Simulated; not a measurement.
**YbSn₃ in the AuCu3-type structure**

The computed numbers are results of r²SCAN, scalar-relativistic (no spin polarisation) in a plane-wave PAW code at 500 eV, Γ-centred 8×8×8 mesh, 0.05 eV Gaussian smearing. The datasets are the program's generated set soft_2.

```
Yb Sn
1.0
     4.68349    0.00000    0.00000
     0.00000    4.68349    0.00000
     0.00000    0.00000    4.68349
Yb Sn
1 3
Direct
  0.00000 0.00000 0.00000
  0.00000 0.50000 0.50000
  0.50000 0.50000 0.00000
  0.50000 0.00000 0.50000
```

The compound is reported in the structure type of the start.

Path: Γ–X–M–Γ–R–X | R–M, with Γ = (0.000, 0.000, 0.000), X = (0.000, 0.500, 0.000), M = (0.500, 0.500, 0.000), R = (0.500, 0.500, 0.500) in reciprocal vectors of the calculation's cell.

Problem. Is it a metal or an insulator, and if it has a gap, where are the band edges on this path?

Solution. A metal: bands cross the Fermi level.

Bands as a text map, energy in eV from the Fermi level (dashes), each leg drawn with the same width:
```
  5.57 |    **     *****  *      *     *           **
  5.14 |***         *********** * *****     *********
  4.71 |  ***     * *   *  **  *** *******  **** *   
  4.29 |   *  **** *       ** *  *** * ** **  ***    
  3.86 | ** **    ***   *** *  **     * **      **   
  3.43 |***** *****  *** * *** **      ** **    * ***
  3.00 |********   ****   ******* *       **      ***
  2.57 |   **    *      * **  ** *       *       *   
  2.14 |* *  *    *      *  ****  *    **       *    
  1.71 |**       *       * ***   *    *  *     *  *  
  1.29 |  *   *  ****   * * * *    *     **       ** 
  0.86 |  **   **   ****** *        **  *******     *
  0.43 |   *** *    ** *  *     *         **       * 
  0.00 |----*-******--*--***---**----------*--------*
 -0.43 |*********************************************
 -0.86 |   *****************   **       ****       **
 -1.29 |    ****   * * ** *      *        **       * 
 -1.71 |   *    * * *      *   **      *  *       *  
 -2.14 |         ***    **               **      *   
 -2.57 |  *  *****       ** * *  *       ***     *   
 -3.00 | ****     *      * **     *   * **      *    
 -3.43 |*                    **   *  ****     ***    
 -3.86 |           *    *      *   *****    ***      
 -4.29 |       *    *           *     *    *   **    
 -4.71 |    *** *    * *         *** *    *   *  *** 
 -5.14 |****     *    *     **      *       **      *
 -5.57 | *                 ** *          *           
 -6.00 |  *       *       **   *        *            
        Γ      X      M      Γ      R      XR       M
```

Without a U the 4f levels of Yb lie too near the Fermi level, so their share of the states there, and what hangs on it, is overstated. For elements this heavy, spin–orbit coupling would shift levels and gaps; it isn't included here. Spin polarisation wasn't allowed in this run, so with an open shell this may not be the ground state.

Cost: the r2SCAN single point behind this (4 atoms in its input) needed 32 s (wall time) on 4 threads of Arm Neoverse V1, with a peak memory of 0.82 GiB. The command was `dft run input.yaml --threads 4 --pin off --max-ram 7168MiB --backend cpu --events-out ev --progress --plain --runs-dir out`. The host was shared with other jobs. The program was a development build.
